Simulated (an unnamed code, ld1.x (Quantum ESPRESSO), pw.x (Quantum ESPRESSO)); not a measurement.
# Pt: does the TM potential hold in the solid?

- Element: Pt (Z = 78)
- Generator: ld1.x (Quantum ESPRESSO) 7.5
- Type: norm-conserving Troullier–Martins (Kleinman–Bylander form)
- Functional: PBE
- Relativity: scalar-relativistic
- Frozen core: [Xe] 4f14
- Valence charge: 10
- Reference configuration: 5d9 6s0 6p1
- Partial waves: 6s (bound, empty): rc 2.05 bohr; 5d (bound): rc 1.70 bohr; 6p (bound): rc 3.70 bohr
- Local potential: the p channel
- Core correction: a·sin(br)/r model core inside 1.35 bohr

Atomic tests: cutoffs needed: 40 Ry and 55 Ry (the cutoffs (Ry, on a coarse ladder) from which the occupation-weighted sum of valence levels, in a spherical-Bessel basis at the reference potential, stays within 10 and 1 mRy of its value at 400 Ry); ghost test: no extra level below or beside the all-electron valence levels (s, d, p, f tested) (spherical-Bessel basis up to 400 Ry, 20 bohr box); configuration tests: 1 of 7 tests not solved or not reliable.

Crystal test: fcc Pt in pw.x 7.5, no spin, 14³ k-points, Fermi–Dirac smearing 0.01 Ry, cutoffs 70/280 Ry. The reference is all-electron LAPW (unnamed code) with the same functional, mesh and smearing; V0 and B0 come from Birch–Murnaghan fits to the pressures at five volumes. Errors are pseudo minus all-electron; Δ is the rms difference of the E(V) curves that follow from these fits, minima aligned, over ±6 % about the mean V0. Mesh and smearing are coarse, so the numbers serve the comparison and aren't converged zero-temperature values; the lattice is a test structure that the element need not adopt.

| V (Å³/atom) | P all-electron (GPa) | P pseudo (GPa) |
| --- | --- | --- |
| 14.858 | 15.18 | 30.70 |
| 15.249 | 7.27 | 20.85 |
| 15.640 | 0.53 | 12.45 |
| 16.031 | -5.20 | 5.30 |
| 16.422 | -10.06 | -0.80 |

All-electron: a0 = 3.973 Å (V0 = 15.67 Å³/atom), B0 = 245.3 GPa.

Pseudopotential: mean pressure error (GPa): +12.15; a0 (Å): 4.030; a0 error (%): +1.45; B0 error (%): -2.0; Δ (meV/atom): 37.4. The largest radius (3.70 bohr) exceeds half the bond length (2.65 bohr), so the spheres overlap, which is one possible source of error among others. This is a poor potential for the solid. Atomic configuration tests: 1 of 7 tests not solved or not reliable.

Task: At the middle volume, how do free energy and pressure move when the wave cutoff is lowered (ecutrho kept at four times it)?

Result:

| cutoff (Ry) | shift of F (meV/atom) | shift of P (GPa) |
| --- | --- | --- |
| 32 | +1271.3 | -73.46 |
| 42 | +62.5 | -5.68 |
| 56 | +10.1 | +0.10 |

The run at the middle volume (104 k-points, 6 iterations) took about 12 s on one core of a shared host (Neoverse-V1, 32 threads, 247 GiB, load 11).
